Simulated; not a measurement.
Theory: DFT PBE, scalar-relativistic, plane waves, PAW. All cells share a 420 eV cutoff and Γ-centred k meshes spaced at most about 0.3 Å⁻¹ (about 0.25 or finer for metals, 2π included). No spin polarisation.

The zero of energy is the elements' standard structures at the same level (N₂ as a molecule); no fitted shifts are applied.

All energies are static (0 K, no zero-point motion). The comparison covers the computed candidates alone. No dispersion correction is applied, so the spacing and binding between layers, chains or molecules are poorly described. An odd number of electrons in the primitive cell allows no gap without spin; a larger cell or a magnetic state could open one.

A search for B3N2 gave 11 distinct relaxed structures. Coordination counts N atoms around B (those within 1.25 times the shortest such distance or 1.15 times the sum of covalent radii, 1.27 where that leaves under three; a plus sign parts nearer from farther groups; the shortest distance is added where it exceeds 1.18 times the sum of covalent radii; a slash parts the counts of unlike sites). Cells relaxed within their symmetry can be saddle points.

Question: What is the best candidate for B3N2?

Answer: The one with space group P-3m1 (No. 164), reached from: Ga3Ni2 type (P-3m1). It has a = 2.473 Å, c = 12.492 Å, 13.2 Å³/atom, no gap on the mesh. Around B on a site of symmetry -3m lie 6 B at 2.47 Å (long against covalent radii, as for large ions); B on a site of symmetry 3m has 3 N at 1.43 Å; N is surrounded by 3 B at 1.43 Å. Its energy over the elements is −0.30 eV/atom. Whether it is stable depends on the other phases of the system, which aren't compared here. An observed structure of this formula, if there is one, may be missing.

```yaml
crystal:
  lattice:
    - [2.47313, 0.00000, 0.00000]
    - [-1.23657, 2.14179, 0.00000]
    - [0.00000, 0.00000, 12.49157]
  atoms:
    - { symbol: B, position: [0.00000, 0.00000, 0.00000] }
    - { symbol: B, position: [0.33333, 0.66667, 0.66761] }
    - { symbol: B, position: [0.66667, 0.33333, 0.33239] }
    - { symbol: N, position: [0.33333, 0.66667, 0.33243] }
    - { symbol: N, position: [0.66667, 0.33333, 0.66757] }
```

Question: How much higher is the P-62m structure with 8.8 Å³/atom and coordination B 2 (reached from: random cell)?

Answer: 0.89 eV/atom. It has no gap on its mesh. It holds B–B nets (shortest 1.99 Å).

Question: How much higher is the Fmm2 structure with 9.5 Å³/atom and coordination B 2/2+4 from 2.5 Å (reached from: random cell with space group Fmm2)?

Answer: 1.73 eV/atom. It has no gap on its mesh. It holds B–B nets (shortest 1.61 Å).
